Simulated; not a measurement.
Method: DFT PBE, scalar-relativistic, plane waves, PAW. Settings: cutoff 420 eV, Γ-centred meshes spaced at most about 0.3 Å⁻¹, and about 0.25 Å⁻¹ or finer for metals (2π included), Gaussian smearing. No spin polarisation.

Temperature and zero-point effects are left out.

Two forms of Mg2BeS5 were relaxed alike.

A.

```yaml
crystal:
  lattice:
    - [3.62334, 0.00000, 0.00000]
    - [-0.02551, 3.76226, 0.00000]
    - [-1.64706, -0.03526, 10.90503]
  atoms:
    - { symbol: Mg, position: [0.93561, 0.98210, 0.22350] }
    - { symbol: Mg, position: [0.74372, 0.93834, 0.77629] }
    - { symbol: Be, position: [0.34115, 0.59540, 0.99579] }
    - { symbol: S, position: [0.84496, 0.88629, 0.00125] }
    - { symbol: S, position: [0.25415, 0.42466, 0.79810] }
    - { symbol: S, position: [0.64087, 0.81743, 0.53293] }
    - { symbol: S, position: [0.42894, 0.46891, 0.20480] }
    - { symbol: S, position: [0.02854, 0.10481, 0.46734] }
```

B.

```yaml
crystal:
  lattice:
    - [3.81746, 0.00000, 0.00000]
    - [-1.90873, 3.30602, 0.00000]
    - [0.00000, 0.00000, 12.48365]
  atoms:
    - { symbol: Mg, position: [0.00000, 0.00000, 0.15026] }
    - { symbol: Mg, position: [0.33333, 0.66667, 0.51687] }
    - { symbol: Be, position: [0.00000, 0.00000, 0.93001] }
    - { symbol: S, position: [0.00000, 0.00000, 0.61503] }
    - { symbol: S, position: [0.00000, 0.00000, 0.77744] }
    - { symbol: S, position: [0.33333, 0.66667, 0.00328] }
    - { symbol: S, position: [0.66667, 0.33333, 0.24059] }
    - { symbol: S, position: [0.66667, 0.33333, 0.41153] }
```

Task: Which form is favoured at zero pressure, and by what margin per atom?

Result: A is lower, by 169 meV/atom. A has space group P1 (No. 1), 18.6 Å³/atom and no gap on its mesh; B has space group P3m1 (No. 156), 19.7 Å³/atom and no gap. Counting S atoms around Be and Mg (those within 1.25 times the shortest such distance or 1.15 times the sum of covalent radii, 1.27 where that leaves under three; a plus sign parts nearer from farther groups; a slash parts the counts of unlike sites), A has Mg 6, Be 4 and B has Mg 3+3/6, Be 1+3. A and B both hold S–S pairs. The denser one is the lower, and pressure would at first widen the difference. In A, Mg on its first site has 6 S at 2.45–2.70 Å; Be is surrounded by 2 S at 2.12 Å and 2 S at 2.25–2.33 Å; S on its first site is surrounded by 2 Be at 2.12 Å and 2 Mg at 2.45–2.46 Å; 5 more sites not described. In B, around Mg on its first site lie 3 S at 2.48 Å, 1 Be at 2.75 Å and 3 S at 2.87 Å; Be is surrounded by 1 S at 1.90 Å, 3 S at 2.39 Å and 1 Mg at 2.75 Å; S on its first site has 1 S at 2.03 Å and 3 Mg at 2.52 Å; 5 more sites not described. Origin: A, invented, then shaken at random and relaxed again; B, invented.

Cells relaxed within their symmetry can be saddle points.
